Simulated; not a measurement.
CuCl in the rocksalt structure, relaxed with r2SCAN in a plane-wave code: the symmetry is Fm-3m (No. 225, cubic); a = 5.082 Å in the conventional setting, 16.40 Å³ an atom. Cu is surrounded by 6 Cl at 2.54 Å; Cl is surrounded by 6 Cu at 2.54 Å. The primitive cell holds 2 atoms in 32.80 Å³. Note: simulated data, non-magnetic, for a generated structure that need not be the stable one.

Computed values: PBE gives a gap of 0.37 eV and PBE0 (25 % exact exchange) 3.03 eV; one over PBE's mean ε∞ is 0.146. r2SCAN gives 0.91 eV and r2SCAN0 (25 %) 3.47 eV. HSE06 (6×6×6) gives a least gap of 2.32 eV and a least direct gap of 4.20 eV. r2SCAN's ε∞ is 5.87. On the PBEsol cell (Ω = 31.29 Å³ for two atoms) PBEsol gives ω_TO = 48.6 cm⁻¹, Z* = ±1.393 and ε∞ = 7.293.

**Question.** What is the density?

**Answer.** The cell holds 1 Cu, 1 Cl: M = 1×63.546 + 1×35.450 = 99.00 u in V = 32.80 Å³. ρ = 1.66054 × M/V = 1.66054 × 99.00/32.80 = 5.012 g/cm³, for the static r2SCAN lattice.

**Question.** Taking the gap as linear in the share of unscreened exchange, estimate the gap of the hybrid whose share is 1/ε∞.

**Answer.** The slope is (3.03 − 0.37)/0.25 = 10.64 eV per unit share, so E_g ≈ 0.37 + 10.64 × 0.146 = 1.92 eV. The run with that share gives 1.89 eV (6×6×6 mesh), -0.03 eV from the straight line.

**Question.** Interpolate to r2SCANh, with 10 % exact exchange.

**Answer.** 0.91 + (3.47 − 0.91) × 0.10/0.25 = 1.93 eV; the run gives 1.92 eV (-0.01 eV against the interpolation).

**Question.** At what wavelength does absorption set in by HSE06, excitons left aside?

**Answer.** λ = 1239.84 eV nm/E: 534 nm for the least gap, where it needs phonons and is weak, and 295 nm for direct transitions.

**Question.** What refractive index and reflectivity at normal incidence follow, below the gap and above the phonons?

**Answer.** n = √5.87 = 2.423; R = ((n − 1)/(n + 1))² = (1.423/3.423)² = 17.3 % a face.

**Question.** Work out the longitudinal frequency.

**Answer.** ω_LO² − ω_TO² = 4π Z*² e²/(ε∞ μ Ω), with μ = 63.55×35.45/99.00 = 22.756 u and e² = 14.400 eV Å; √(eV/(u Å²)) is 521.47 cm⁻¹. That gives 1.84e+04 cm⁻², so ω_LO = √(48.6² + 1.84e+04) = 144.0 cm⁻¹; the program prints 144.1.

**Question.** What static dielectric constant follows from Lyddane-Sachs-Teller, and how strong is the polar coupling 1/ε∞ − 1/ε⁰?

**Answer.** ε⁰ = ε∞ (ω_LO/ω_TO)² = 7.293 × (144.0/48.6)² = 64.07 (the run: 64.03). 1/ε∞ − 1/ε⁰ = 0.1371 − 0.0156 = 0.1215, the factor that enters the Fröhlich constant.

The meshes of the hybrids are coarse, so their gaps aren't converged to the digits shown.

Timing: 14 timed runs behind this took 4.6 s to 3.1 min of wall time each (median 51 s), on 2 threads (processor not recorded). For example: PBE band structure (2 atoms), 5 s; PBEsol relaxation (2 atoms), 12 s; r2SCAN relaxation (2 atoms), 21 s; PBEsol phonon run, 56 s; r2SCAN0 single point (2 atoms), 2.8 min; PBE0 single point (2 atoms), 3.1 min. Launch command: `dft run input.yaml --threads 2 --pin off --max-ram 2211MiB --backend cpu --events-out ev --progress --plain --runs-dir out`. Each time covers all that its run computed. The program was a development build.
